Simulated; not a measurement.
The calculation used DFT PBE, scalar-relativistic, plane waves, PAW. Settings: cutoff 420 eV, Γ-centred meshes spaced at most about 0.3 Å⁻¹, and about 0.25 Å⁻¹ or finer for metals (2π included), Gaussian smearing. No spin polarisation.

These are static total energies at zero pressure.

Question: Order these relaxed structures of Zr2Pd2Se by energy, lowest first, with the energy over the lowest of them.
A. Space group Pmmm (No. 47), orthorhombic, a = 2.863 Å, b = 5.648 Å, c = 9.298 Å. Zr on its first site is surrounded by 4 Zr at 2.82–2.86 Å; Zr on its second site has 2 Pd at 2.50 Å and 4 Zr at 2.82–2.86 Å; Pd is surrounded by 1 Zr at 2.50 Å, 2 Se at 2.58 Å and 2 Pd at 2.86 Å; Se is surrounded by 4 Pd at 2.58 Å and 2 Se at 2.86 Å.
B. Space group P4/nmm (No. 129), tetragonal, a = 4.087 Å, c = 12.767 Å. Zr on a site of symmetry -4m2 has 4 Pd at 2.84 Å, 4 Zr at 2.89 Å and 4 Se at 3.02 Å; around Zr on a site of symmetry 4mm lie 5 Pd at 2.62–2.72 Å; around Pd on a site of symmetry -4m2 lie 4 Zr at 2.72 Å and 4 Pd at 2.89 Å; Se is surrounded by 4 Pd at 2.90 Å, 4 Zr at 3.02 Å and 4 Zr at 3.74 Å; 1 more site not described.
C. Space group P6/mmm (No. 191), hexagonal, a = 4.959 Å, c = 5.138 Å. Zr is surrounded by 2 Pd at 2.57 Å, 3 Zr at 2.86 Å and 3 Se at 2.86 Å; Pd has 2 Zr at 2.57 Å and 3 Pd at 2.86 Å; Se has 6 Zr at 2.86 Å.

Answer: B (0 meV/atom), C (398 meV/atom), A (959 meV/atom). Counting Pd or Zr atoms around Se (for each partner element, those within 1.25 times its shortest distance or 1.15 times the sum of covalent radii, where it is the nearest in units of that sum or under 1.3; a plus sign parts groups by distance over the sum of covalent radii): B has Se 8+4; C has Se 6; A has Se 4. All come from invented guesses. The lowest form computed isn't among them: it has space group P6/mmm (No. 191), 27.3 Å³/atom and lies 30 meV/atom below the best shown.

Cells relaxed within their symmetry can be saddle points. Some candidate types were left out of the draw beforehand, so a known form may be missing.
